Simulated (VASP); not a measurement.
# BBrCl₂: constrained RPA: interaction by choice of target states

BBrCl₂, molecule in box, 4 atoms in the cell. PBE, constrained RPA for the effective Coulomb interaction; PAW potentials Cl_GW, B_GW, Br_GW (PBE set).

Empty bands asked for: 150; Cutoff of the response function (eV): 100.

## Input

INCAR.step1:
```
SYSTEM = BBrCl2
ENCUT = 420 ; PREC = Accurate
ISMEAR = -1 ; SIGMA = 0.02
LASPH = .TRUE. ; EDIFF = 1E-7
GGA = PE ; ALGO = Normal
NELM = 150 ; LWAVE = .TRUE.
LCHARG = .FALSE.
```

INCAR.step2, as INCAR.step1 but for:
```
- ALGO = Normal
- NELM = 150
+ ALGO = Exact
+ NELM = 1
+ NBANDS = 162
+ LOPTICS = .TRUE.
```

INCAR.step3:
```
SYSTEM = BBrCl2
ENCUT = 420 ; PREC = Accurate
ISMEAR = -1 ; SIGMA = 0.02
LASPH = .TRUE. ; GGA = PE
ALGO = CRPA ; NBANDS = 164
ENCUTGW = 100 ; PRECFOCK = Fast
LOCALIZED_BASIS = BLOCH ; LWAVE = .FALSE.
LCHARG = .FALSE. ; NCRPA_BANDS = 12
NTARGET_STATES = 12
```

INCAR.step4, as INCAR.step3 but for:
```
- NCRPA_BANDS = 12
- NTARGET_STATES = 12
+ NCRPA_BANDS = 12 13
+ NTARGET_STATES = 12 13
```

INCAR.step5 to INCAR.step6 change the same tags again: NCRPA_BANDS = 11 12 13 14, 10 11 12 13 14 15; NTARGET_STATES = 11 12 13 14, 10 11 12 13 14 15.

INCAR.step7, as INCAR.step6 but for:
```
- NCRPA_BANDS = 10 11 12 13 14 15
- NTARGET_STATES = 10 11 12 13 14 15
+ NTARGET_STATES = 12 13
```

KPOINTS:
```
k-points
0
Gamma
  1 1 1
```

POSCAR:
```
BBrCl2
1.0
    7.0900000000      0.0000000000      0.0000000000
    0.0000000000      8.1700000000      0.0000000000
    0.0000000000      0.0000000000      8.2000000000
Cl B Br
2 1 1
Direct
    0.6121438700      0.6236291300      0.6645365900
    0.5927080300      0.3365789500      0.4357073100
    0.5352891300      0.5374479800      0.4829878000
    0.3878561300      0.6634210500      0.3354634100
```

Commands (each step's output is kept before the next begins):
```
cat potpaw_PBE.64/Cl_GW/POTCAR potpaw_PBE.64/B_GW/POTCAR potpaw_PBE.64/Br_GW/POTCAR > POTCAR
cp INCAR.step1 INCAR
mpirun -np 4 vasp_std > vasp.out
cp INCAR.step2 INCAR
mpirun -np 4 vasp_std > vasp.out
cp INCAR.step3 INCAR
mpirun -np 4 vasp_std > vasp.out
rm WFULL*.tmp
cp INCAR.step4 INCAR
mpirun -np 4 vasp_std > vasp.out
rm WFULL*.tmp
cp INCAR.step5 INCAR
mpirun -np 4 vasp_std > vasp.out
rm WFULL*.tmp
cp INCAR.step6 INCAR
mpirun -np 4 vasp_std > vasp.out
rm WFULL*.tmp
cp INCAR.step7 INCAR
mpirun -np 4 vasp_std > vasp.out
```

## Result

- Smallest screened Coulomb mean in the table (eV): 5.54
- Largest (eV): 6.85

Interaction by choice of target states:

| Target states | Number of target states | Screened Coulomb mean (eV) | Screened exchange between states (eV) | Bare exchange between states (eV) |
|---|---|---|---|---|
| HOMO | 1 | 6.85 | - | - |
| HOMO and LUMO | 2 | 6.16 | 0.07 | 0.09 |
| HOMO-1 to LUMO+1 | 4 | 5.54 | 0.20 | 0.29 |
| full screening, integrals of HOMO and LUMO | 2 | 6.16 | 0.07 | 0.09 |

Limits: the molecule sits in a small periodic box, whose images bear on all the integrals, and no larger one was tried; the means run over equal and unlike pairs of target states, whose integrals can move in opposite directions.

VASP 6.6.1 took 850 s on 4 cores (Intel Xeon 6975P-C (Granite Rapids)), a shared host.
